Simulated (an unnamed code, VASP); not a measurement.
## One calculation of CoO, two programs

File POSCAR:

```
CoO
1.0
    2.6314420519      0.0000000000      0.0000000000
    0.0000000000      2.6314420519      0.0000000000
    0.0000000000      0.0000000000      2.6314420519
Co O
1 1
Direct
    0.0000000000      0.0000000000      0.0000000000
    0.5000000000      0.5000000000      0.5000000000
```

The input INCAR.step1:

```
SYSTEM = CoO
  ALGO = Normal
  EDIFF = 1E-4
  ENCUT = 600
  GGA = PE
  ISMEAR = 0
  LASPH = .True.
  LCHARG = .False.
  LDAU = .True.
  LDAUJ = 0 0
  LDAUL = 2 -1
  LDAUTYPE = 2
  LDAUU = 3.32 0
  LMAXMIX = 4
  LREAL = .False.
  LWAVE = .True.
  NELM = 150
  PREC = Accurate
  SIGMA = 0.02
```

File INCAR.step2:

```
SYSTEM = CoO
  ALGO = Normal
  EDIFF = 1E-7
  EDIFFG = -0.01
  ENCUT = 600
  IBRION = 2
  ISIF = 3
  ISMEAR = 0
  ISTART = 1
  LASPH = .True.
  LCHARG = .False.
  LDAU = .True.
  LDAUJ = 0 0
  LDAUL = 2 -1
  LDAUPRINT = 1
  LDAUTYPE = 2
  LDAUU = 3.32 0
  LMAXMIX = 4
  LMIXTAU = .True.
  LREAL = .False.
  LWAVE = .False.
  METAGGA = R2SCAN
  NELM = 150
  NSW = 80
  PREC = Accurate
  SIGMA = 0.02
```

File KPOINTS:

```
k-points
0
Gamma
  10 10 10
  0 0 0
```

Input for the unnamed code:

```yaml
crystal:
  lattice:
    - [2.6314420519, 0.0, 0.0]
    - [0.0, 2.6314420519, 0.0]
    - [0.0, 0.0, 2.6314420519]
  atoms:
    - { symbol: Co, position: [0.0, 0.0, 0.0] }
    - { symbol: O, position: [0.5, 0.5, 0.5] }
basis:
  ecutwfc: 500
kpoints:
  mp_grid: { grid: [10, 10, 10] }
hamiltonian:
  xc: r2scan
  hubbard: { sites: [{ species: Co, l: d, u_eff: 3.32 }] }
scf:
  occupations: { method: gaussian, width: 0.02 }
output:
  forces: true
  stress: true
  eigenvalues: true
  write_density: true
  write_potential: true
  elf: true
  volumetric_format: npy
relax:
  adjacent_minimum: "off"
  f_tol: 0.01
  max_steps: 60
  cell: { stress_tol: 0.05 }
```

Alike in both runs: task relaxation of cell and atoms; functional r2SCAN; k mesh 10 × 10 × 10; occupations gaussian, width 0.02 eV; no spin polarisation; Hubbard terms Co d U = 3.32 eV.

|  | VASP | unnamed code |
| --- | --- | --- |
| version | VASP 6.6.1 | unnamed code |
| potentials or method | VASP PAW PBE potentials, release 64 (Co, O) | scalar-relativistic, plane waves, PAW |
| plane-wave cutoff (eV) | 600 | 500 |
| valence electrons in the cell | 15 | 23 |

The unnamed code gave:

```
gap on the k mesh at the Fermi level, each at its own relaxed structure (eV) : none
relaxed volume (Å³/atom)                                                     : 8.15
relaxed cell length with the largest relative difference (Å)                 : 2.535
energy change over the relaxation (meV/atom)                                 : -72
```

Problem. What did VASP give for the same quantities?

Solution. gap on the k mesh at the Fermi level, each at its own relaxed structure (eV): none; relaxed volume (Å³/atom): 8.00; relaxed cell length with the largest relative difference (Å): 2.520; energy change over the relaxation (meV/atom): -95.

The programs project onto different local orbitals, so the same U acts differently. A gap of «none» marks a metal or a gap that the smearing closes. The two sets of potentials don't hold the same shells in valence. The unnamed code warned: «filled_band_counts_differ_across_k_points».

Caveats: the PAW data sets were made with another functional, which shifts forces and pressure a little (VASP); an odd number of electrons without spin polarisation forces a metal; a magnetic or distorted state may lie lower; the run has no spin polarisation; U without spin polarisation on a metal has little footing. Spin polarisation is off, so any magnetic state and its effect on volume and gap are missing.

How long it took:

|  | unnamed code | VASP |
| --- | --- | --- |
| wall time | 10 s | not given |
| run on | 1 thread | 1 core |
| processor | AMD EPYC 9R45 (Zen 5) | AMD EPYC 9R45 (Zen 5) |
| launch command | `dft run input.yaml --threads 1 --pin off --max-ram 2560MiB --backend cpu --events-out ev --progress --plain --runs-dir out` | `mpirun -np 1 vasp_std > vasp.out` |

Each time is that of a single run on a host shared with other jobs, which can slow it. The unnamed code's time covers its whole relaxation, of 8 steps. The unnamed code was a development build. These times show the scale of the cost.
